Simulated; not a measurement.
## Sn: levels along high-symmetry lines

```
CELL_PARAMETERS angstrom
-1.90312 1.90312 1.90312
1.90312 -1.90312 1.90312
1.90312 1.90312 -1.90312
ATOMIC_POSITIONS crystal
Sn 0.00000 0.00000 0.00000
```

The cell was built from the bcc type and relaxed in the same program, and has space group Im-3m; it needn't be a known or the stable phase.

No spin–orbit coupling, which matters for the heavy atoms here.

The calculation used DFT, r2SCAN, all-electron LAPW, scalar-relativistic.

The runs use a Γ-centred 15×15×15 k mesh, Fermi–Dirac smearing of 0.03 eV, basis error target 1 meV/atom, no spin polarisation.

Points in fractions of the reciprocal vectors of this cell: Γ (0, 0, 0), H (0.5, -0.5, 0.5), N (0, 0, 0.5), P (0.25, 0.25, 0.25). The path joins them by straight lines in the order Γ–H–N–Γ–P–H–P–N; legs that retrace an earlier one aren't tabulated. Energies are in eV from the Fermi level.

Question: Metal or insulator at this level of theory?

Answer: No gap opens: metallic or semimetallic.

Question: Tabulate bands 7 to 13, counted from the lowest band of the run, along the path.

Answer: 
```
k (1/Å)  point  band 7  band 8  band 9  band 10  band 11  band 12  band 13
   0.00      Γ  -22.36  -22.22  -22.22   -11.57     8.27     8.27     8.27
   0.33         -22.34  -22.23  -22.21   -11.11     6.30     6.55     6.55
   0.66         -22.29  -22.27  -22.23    -9.75     3.49     3.72     3.72
   0.99         -22.24  -22.24  -22.22    -7.51     1.39     1.40     1.40
   1.32         -22.18  -22.18  -22.17    -4.60    -0.09    -0.09     0.09
   1.65      H  -22.15  -22.15  -22.15    -2.43    -0.61    -0.61    -0.61
   1.88         -22.17  -22.16  -22.15    -3.49    -1.35    -0.35     0.53
   2.12         -22.24  -22.20  -22.14    -4.83    -2.62     0.39     2.01
   2.35         -22.28  -22.23  -22.14    -5.84    -3.71     1.55     3.37
   2.58         -22.24  -22.23  -22.13    -6.46    -4.40     2.89     4.79
   2.82      N  -22.22  -22.22  -22.13    -6.66    -4.64     3.66     5.77
   3.05         -22.23  -22.22  -22.15    -7.97    -2.88     3.94     5.96
   3.28         -22.23  -22.22  -22.21    -9.52    -0.02     4.74     6.51
   3.52         -22.28  -22.23  -22.22   -10.65     3.22     5.97     7.28
   3.75         -22.34  -22.22  -22.22   -11.34     6.48     7.42     7.99
   3.99      Γ  -22.36  -22.22  -22.22   -11.57     8.27     8.27     8.27
   4.27         -22.32  -22.22  -22.22   -11.23     5.87     7.27     7.27
   4.56         -22.24  -22.23  -22.23   -10.20     2.46     4.69     4.69
   4.84         -22.23  -22.23  -22.19    -8.51    -0.37     2.11     2.11
   5.13         -22.22  -22.22  -22.21    -6.40    -2.18    -0.01    -0.01
   5.41      P  -22.29  -22.22  -22.22    -5.32    -1.53    -1.53    -1.53
   5.70         -22.26  -22.22  -22.22    -5.55    -2.40    -2.40     1.71
   5.99         -22.28  -22.19  -22.19    -5.51    -2.58    -2.58     5.32
   6.27         -22.29  -22.17  -22.17    -4.91    -2.13    -2.13     4.53
   6.56         -22.19  -22.15  -22.15    -3.70    -1.22    -1.22     1.38
   6.84      H  -22.15  -22.15  -22.15    -2.43    -0.61    -0.61    -0.61
   8.27      P  -22.29  -22.22  -22.22    -5.32    -1.53    -1.53    -1.53
   8.44         -22.24  -22.22  -22.22    -5.52    -2.62    -1.10    -0.22
   8.60         -22.22  -22.22  -22.20    -5.94    -3.49    -0.03     1.27
   8.77         -22.22  -22.22  -22.16    -6.32    -4.13     1.38     2.93
   8.93         -22.22  -22.22  -22.14    -6.57    -4.51     2.86     4.66
   9.10      N  -22.22  -22.22  -22.13    -6.66    -4.64     3.66     5.77
```

Cost: the run behind this took 11 s (wall time) on one thread (processor not recorded). Command: `dft run input.yaml --threads 1 --pin off --max-ram 2048MiB --backend cpu --events-out ev --progress --plain --runs-dir out`. The program was a development build.
